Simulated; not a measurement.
All numbers below come from DFT PBE, scalar-relativistic, plane waves, PAW. All cells share a 420 eV cutoff and Γ-centred k meshes spaced about 0.3 Å⁻¹ or finer (0.25 for metals, 2π included). No spin polarisation.

All energies are static (0 K, no zero-point motion).

Two forms of AgC2 were relaxed alike.

1.

```cif
data_structure
_symmetry_space_group_name_H-M 'P6_3/mmc'
_symmetry_Int_Tables_number 194
_cell_length_a 2.5561
_cell_length_b 2.5561
_cell_length_c 16.6174
_cell_angle_alpha 90.000
_cell_angle_beta 90.000
_cell_angle_gamma 120.000
_cell_volume 94.02
loop_
_atom_site_label
_atom_site_type_symbol
_atom_site_symmetry_multiplicity
_atom_site_Wyckoff_symbol
_atom_site_fract_x
_atom_site_fract_y
_atom_site_fract_z
_atom_site_occupancy
Ag1 Ag 2 d 0.66667 0.33333 0.25000 1
C1 C 4 f 0.33333 0.66667 0.50001 1
```

2.

```cif
data_structure
_symmetry_space_group_name_H-M 'R3m:H'
_symmetry_Int_Tables_number 160
_cell_length_a 2.5549
_cell_length_b 2.5549
_cell_length_c 26.1874
_cell_angle_alpha 90.000
_cell_angle_beta 90.000
_cell_angle_gamma 120.000
_cell_volume 148.04
loop_
_atom_site_label
_atom_site_type_symbol
_atom_site_symmetry_multiplicity
_atom_site_Wyckoff_symbol
_atom_site_fract_x
_atom_site_fract_y
_atom_site_fract_z
_atom_site_occupancy
Ag1 Ag 3 a 0.00000 0.00000 0.00094 1
C1 C 3 a 0.00000 0.00000 0.16721 1
C2 C 3 a 0.33333 0.66667 0.16722 1
```

Question: Which would you expect to be lower, and how large is the difference?

Answer: Cell 2 is lower, by 18 meV/atom. Cell 1 has space group P6_3/mmc (No. 194), 15.7 Å³/atom and no gap on its mesh; cell 2 has space group R3m (No. 160), 16.4 Å³/atom and no gap. Counting C atoms around Ag (those within 1.25 times the shortest such distance or 1.15 times the sum of covalent radii, 1.27 where that leaves under three; a plus sign parts nearer from farther groups; the shortest distance is added where it exceeds 1.18 times the sum of covalent radii), cell 1 has Ag 8+18 from 4.2 Å and cell 2 has Ag 10+15 from 4.4 Å. Cell 1 and cell 2 both hold C–C nets. Even the lower one lies +0.32 eV/atom against the reference forms of the elements (uncorrected), so neither is stable at this level. Both come from trial cells of a structure search, whose lowest cell (Pmmn, 15.5 Å³/atom) lies 59 meV/atom below the lower of the two.

The k mesh leaves some 4 meV/atom of noise in the energy of each metallic cell. No dispersion correction is applied, so the spacing and binding between layers, chains or molecules are poorly described (P6_3/mmc, R3m), and this can change margins and order among such cells. With atoms moved at random, cell 2 (by 59 meV/atom) fell into a lower structure and cell 1 came back. Some types were kept out of the candidates beforehand, so the set may lack a known form.

Time and hardware: 3 of the runs behind this (PBE cell relaxation; inputs of 3 to 6 atoms) needed 7.2 s to 2 min of wall time each, on one thread of AMD EPYC 9R45 (Zen 5). Launch command: `dft run input.yaml --threads 1 --pin off --max-ram 2560MiB --backend cpu --events-out ev --progress --plain --runs-dir out`. The hosts were shared with other jobs. The program was a development build.
